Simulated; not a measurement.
# Magnetic orders of Y3Co

Computed with DFT PBE, scalar-relativistic, plane waves, PAW.

```
CELL_PARAMETERS angstrom
0.00000 3.68488 3.68488
3.68488 0.00000 3.68488
3.68488 3.68488 0.00000
ATOMIC_POSITIONS crystal
Y 0.25000 0.25000 0.25000
Y 0.75000 0.75000 0.75000
Y 0.50000 0.50000 0.50000
Co 0.00000 0.00000 0.00000
```

```
plane-wave cutoff                               : 420 eV
Γ-centred k-mesh                                : 10×10×10
occupation rule                                 : Gaussian smearing, 0.1 eV
list of starting moments (μB, in atom order)    : 0 0 0 2
check for lower electronic states after the SCF : off
```

All runs keep this geometry, which stands near equilibrium for the lowest state (largest force there 0.017 eV/Å, pressure 0.0 GPa) and needn't be a stable compound; relaxing each order can shift differences of a few meV. A propagation vector, in units of the reciprocal vectors, doubles the cell, which takes an equally dense mesh. The large starts are 0 0 0 3.5 μB. The small starts are 0 0 0 0.5 μB. Site moments are spin moments in atom-centred spheres that scale with the neighbour distance. The states are those that the runs reached from these starts; a lower one can exist.

```
                                                            start ends energy above lowest (meV/atom) site moments (μB) gap on mesh (eV) P (GPa)
                                                          no spin non-magnetic                            16.7                                  none over 0.05             metal     -1.0
                                                    ferromagnetic ferromagnetic                            4.17                          Y -0.09 (×2), Co +1.19             metal      0.0
                                  large parallel starting moments ferromagnetic                            4.17                          Y -0.09 (×2), Co +1.19             metal      0.0
  antiferromagnetic, doubled cell, propagation vector (0, 0, 1/2) antiferromagnetic                            0.00  Y -0.08 (×2), Y +0.08 (×2), Co +1.34, Co -1.34             metal      0.0
antiferromagnetic, doubled cell, propagation vector (0, 1/2, 1/2) antiferromagnetic                            2.49            Y +0.12, Co +1.29, Y -0.12, Co -1.29             metal      0.0
                                  small parallel starting moments ferromagnetic                            4.17                          Y -0.09 (×2), Co +1.19             metal      0.0
```

Cost: 6 runs of about 10 core-minutes in all, on Intel Xeon Processor @ 2.50GHz (Skylake/Cascade Lake) (shared hosts).